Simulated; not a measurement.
input.yaml

```yaml
crystal:
  lattice:
    - [0.0, 2.8147752533, 2.8147752533]
    - [2.8147752533, 0.0, 2.8147752533]
    - [2.8147752533, 2.8147752533, 0.0]
  atoms:
    - { symbol: Ge, position: [0.5, 0.5, 0.5] }
    - { symbol: Ge, position: [0.75, 0.75, 0.75] }
hamiltonian:
  xc: lda
  pseudopotentials:
    kind: paw
    paw:
      Ge: "pseudopotentials/Ge.paw"
basis:
  ecutwfc: 420
  fft_grid_basis: typed
kpoints:
  mp_grid: { grid: [10, 10, 10], shift: [0, 0, 0] }
magnetization:
  spin_polarized: false
scf:
  occupations: { method: methfessel_paxton, width: 0.03 }
  lower_state_search: "off"
output:
  stress: true
  write_density: true
  write_potential: true
  elf: true
  volumetric_format: npy
```

Terminal output

```
Warning: the record states the generating functional pbe (its physics header spells it `PBE`), which answers neither for hamiltonian.xc's functional nor for the lda family's — results may be inconsistent (PPs are generated against a specific XC)
Engine: dft, aarch64-unknown-linux-gnu
Pseudopotentials: kind: paw
Pseudopotential: Ge, paw, valence charge 14, recommended cutoff 420 eV (normal) 
Functional definition: SPW92
  exchange = slater_x
  correlation = pw_c
Crystal: 2 atoms, lattice volume = 44.603 Å³
Basis set: ecut = 420 eV, 893 PW (Γ)
Bands: 18, of which v1, the nominal top of the filled ones, is band 14 counted from 1 (13 counted from 0)
Symmetry: 48 space group operations
Space group: Fd-3m (ITA 227), of the structure as read, at distance tolerance 3.5e-5 Å
k-points: 47 of 1000
Non-local potential: Ge, projectors of the file, l = 0: 2, l = 1: 2, l = 2: 3, l = 3: 1
PAW form: soft (Blöchl's): semilocal exchange-correlation on the pseudo side does not see the compensation charge
PAW frozen core: Ge, regenerated for the run's functional, and the local potential with it (the file was generated under x = pbe(κ = 0.804, μ = 0.2195149727645171), c = pbe(β = 0.06672455060314922))
PAW one-centre angular grid: Ge, 590 points (default); XC on 64 Gauss nodes
Initial density: superposition of atomic densities (neutral atoms: chi_scale 0, normalization atom), corrected by the library's trained network
Initial wavefunctions: pseudopotential atomic-orbital guess
Functional: x = slater, c = lda
SCF iter   1: F=—  HF=-8431.438467 eV  |F-HF|=—  |Δ(HF+E_count)|=         —  Δρ=4.94e-3  dr2=4.33e-3  ethr=1.77e-3  ⟨swp⟩=6.0  Hψ=3940  notcnv=0
SCF iter   2: F=—  HF=-8431.436705 eV  |F-HF|=—  |Δ(HF+E_count)|=   1.76e-3  S|Δr|=    0.00e0  Δρ=2.52e-3  dr2=9.90e-4  ethr=1.55e-5  ⟨swp⟩=1.8  Hψ=1353  notcnv=0
SCF iter   3: F=—  HF=-8431.436637 eV  |F-HF|=—  |Δ(HF+E_count)|=   6.80e-5  S|Δr|=    0.00e0  Δρ=5.18e-4  dr2=5.83e-5  ethr=3.54e-6  ⟨swp⟩=2.0  Hψ=1316  notcnv=0
SCF iter   4: F=—  HF=-8431.436550 eV  |F-HF|=—  |Δ(HF+E_count)|=   8.67e-5  S|Δr|=    0.00e0  Δρ=1.44e-4  dr2=6.22e-6  ethr=2.08e-7  ⟨swp⟩=2.0  Hψ=1437  notcnv=0
SCF iter   5: F=-8431.436543 eV  HF=-8431.436543 eV  |F-HF|=8.85e-9  |Δ(HF+E_count)|=   7.20e-6  S|Δr|=    0.00e0  Δρ=1.05e-5  dr2=2.97e-8  ethr=3.57e-10  ⟨swp⟩=6.3  Hψ=5480  notcnv=0
SCF 1 converged in 5 iterations: F = -8431.436543 eV  dr2 = 2.97e-8
SCF converged after 5 iterations
Stability not checked: this state was not tested for a lower state beside it, because cold or Methfessel-Paxton smearing, or corrected tetrahedra, fill the levels in a way that the test cannot read (fill_not_monotonic; see scf.lower_state_search)
Free energy (F): -8431.436543 eV
Harris-Foulkes:  -8431.436543 eV  (|F-HF|=8.85e-9)
Internal energy: -8431.436522 eV  (E = F + TS)
E sigma→0 (E₀):  -8431.436538 eV
Entropy (-TS):   -0.000021 eV (-0.011 meV/atom)
Fermi energy:    8.466753 eV
--- Per-component energies (eV) ---
  E_band       = -305.003680
  E_kinetic    = 224.469524
  E_local      = -4930.026638  (includes V_loc(G=0)·N_el)
  E_nonlocal   = 843.391757
  E_hartree    = 2161.086700
  E_xc         = -150.809232
  E_vxc        = -130.776242  (∫ρ·V_xc dr)
  E_paw        = -3882.737440  (= ΣΔE_a)
  E_vpaw       = -634.231592  (= ΣTr[D̂ρ^β])
  E_aug_tail   = 0.000646  (compensation charges beyond the density's cutoff)
  E_ewald      = -2700.628491
  E_core_change = 3.816652  (= ΣΔE_core)
  E_smearing   = -0.000021  (= −TS)
  E_closure    = -0.000000  (closes the sum)
  Σ components = -8431.436543   (vs F -8431.436543, Δ=0.00e0)
--- Stress (GPa, compression-positive) ---
       -0.286387      -0.000000       0.000000
        0.000000      -0.286387      -0.000000
        0.000000       0.000000      -0.286387
  P = ⅓ Tr σ = -0.2864 GPa (-2.864 kbar)
--- Band table (eV; the first three rows and the last of 47) ---
  k-point 0: bands = ["-16.4842", "-16.4842", "-16.4842", "-16.4466", "-16.4466", "-16.2271", "-16.2271", "-16.2271", "-16.2131", "-16.2131", "-4.4720", "8.4075", "8.4608", "8.4608", "8.4608", "10.9947", "10.9947", "10.9947"]
  k-point 1: bands = ["-16.4902", "-16.4902", "-16.4825", "-16.4384", "-16.4384", "-16.2363", "-16.2363", "-16.2291", "-16.2052", "-16.2052", "-4.3483", "6.5475", "8.2254", "8.2254", "9.4290", "11.3077", "11.3077", "11.5739"]
  k-point 2: bands = ["-16.4995", "-16.4995", "-16.4780", "-16.4236", "-16.4236", "-16.2488", "-16.2488", "-16.2344", "-16.1956", "-16.1956", "-3.9842", "4.5892", "7.7766", "7.7766", "9.2374", "11.8761", "11.8761", "13.1576"]
  k-point 46: bands = ["-16.5326", "-16.5326", "-16.3918", "-16.3918", "-16.3331", "-16.3331", "-16.2985", "-16.2985", "-16.1586", "-16.1586", "-0.4457", "-0.4457", "4.5396", "4.5396", "11.7860", "11.7860", "14.1770", "14.1770"]
```

Launched by

```sh
dft run input.yaml --threads 2 --pin off --max-ram 5120MiB --backend cpu --events-out ev --progress --plain --runs-dir out
```

On 2 threads of Arm Neoverse V1 (shared host) this took about 1.4 s of wall time and 2.6 s of CPU time, with 0.31 GiB at the peak.
